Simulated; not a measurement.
Formation energy of CsCl-type LuSi

Level of theory: DFT, r²SCAN, scalar-relativistic, no spin polarisation; plane waves to 500 eV with PAW datasets, 10×10×10 k-mesh, Gaussian smearing of 0.05 eV; PAW files: the program's generated set soft_2.

The cell came from substitution into a structure type; whether the compound takes it is for experiment to say.

It takes space group Pm-3m (No. 221, cubic). Conventional cell: a = 3.440 Å, b = 3.440 Å, c = 3.440 Å, α = 90.00°, β = 90.00°, γ = 90.00°. Lu (site symmetry m-3m) has 8 Si at 2.98 Å as nearest neighbours. Si (site symmetry m-3m) has 8 Lu at 2.98 Å as nearest neighbours. (Neighbours are counted to 15 % beyond the shortest distance.)

The elements were computed in their standard states with the same datasets, cutoff and functional. Total energies depend on the potentials used, so only differences within one code and one set of settings carry meaning.

Energy of the relaxed cell (2 atoms, smearing extrapolated to zero): -15383.541 eV. Elements, in eV/atom: Lu -14743.697, Si -639.067.

Task: What is the formation energy?

Result: [-15383.541 − (1 × -14743.697 + 1 × -639.067)] / 2 = -0.39 eV/atom, or -37 kJ per mole of atoms.

The value is for 0 K, without zero-point energy. A negative value shows stability against the elements alone, not against other compounds or structures.

The calculation's cell holds 29 valence electrons, an odd number. Without magnetic order each band takes two, so one stays part-filled and the crystal must be a metal. (Only strong correlation, outside this picture, could make a Mott insulator of it.)

These numbers lack spin–orbit coupling. Spin polarisation wasn't tried.

The r2SCAN single point behind this (2 atoms in its input) took 16 s of wall time on 2 threads of Arm Neoverse V2, with a peak memory of 0.45 GiB. The command was `dft run input.yaml --threads 2 --pin off --max-ram 2662MiB --backend cpu --events-out ev --progress --plain --runs-dir out`. The host was shared with other jobs. The program was a development build.
